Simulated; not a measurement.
**Phonon dispersion of TlF**

The calculation used DFT PBE, scalar-relativistic, plane waves, PAW. Cutoff 420 eV, 8×8×8 k-points (Γ-centred), fixed occupations. No spin polarisation. Phonons by linear response, acoustic sum rule imposed.

Relaxed structure:
```xyz
2
Lattice="0.0000 3.0798 3.0798 3.0798 0.0000 3.0798 3.0798 3.0798 0.0000" Properties=species:S:1:pos:R:3 pbc="T T T"
Tl    4.6198    4.6198    4.6198
F     3.0798    3.0798    3.0798
```

The structure comes from a generated guess, relaxed at this level; another structure or a mixture of phases may lie lower. Spin–orbit coupling is left out, which matters for heavy elements.

Force constants from linear response on a 4×4×4 q mesh.

Task: Is the structure dynamically stable on the q mesh?

Result: No: at q = (0.000, -0.500, -0.500) a mode is imaginary, 30i cm⁻¹.

Task: Give the frequencies (cm⁻¹) at the zone-boundary points of high symmetry (interpolated where a point lies off the q mesh).

Result:
```json
{"point": "X", "q": "-0.500 -0.500 0.000", "frequencies": "30i 30i 71 71 72 208"}
{"point": "U", "q": "-0.375 -0.375 0.250", "frequencies": "25i 19i 66 76 85 200"}
{"point": "K", "q": "-0.375 0.000 0.375", "frequencies": "25i 19i 66 76 85 200"}
{"point": "L", "q": "0.000 0.000 0.500", "frequencies": "14 14 71 111 111 181"}
{"point": "W", "q": "-0.500 -0.250 0.250", "frequencies": "28i 28 68 79 82 195"}
```

The PBE phonon run behind this took 5.1 min of wall time on one thread of Intel Xeon Platinum 8559C (Emerald Rapids), with a peak memory of 1.1 GiB. Launch command: `dft run input.yaml --threads 1 --pin off --max-ram 2048MiB --backend cpu --events-out ev --progress --plain --runs-dir out`. The host was shared, and the program was a development build.
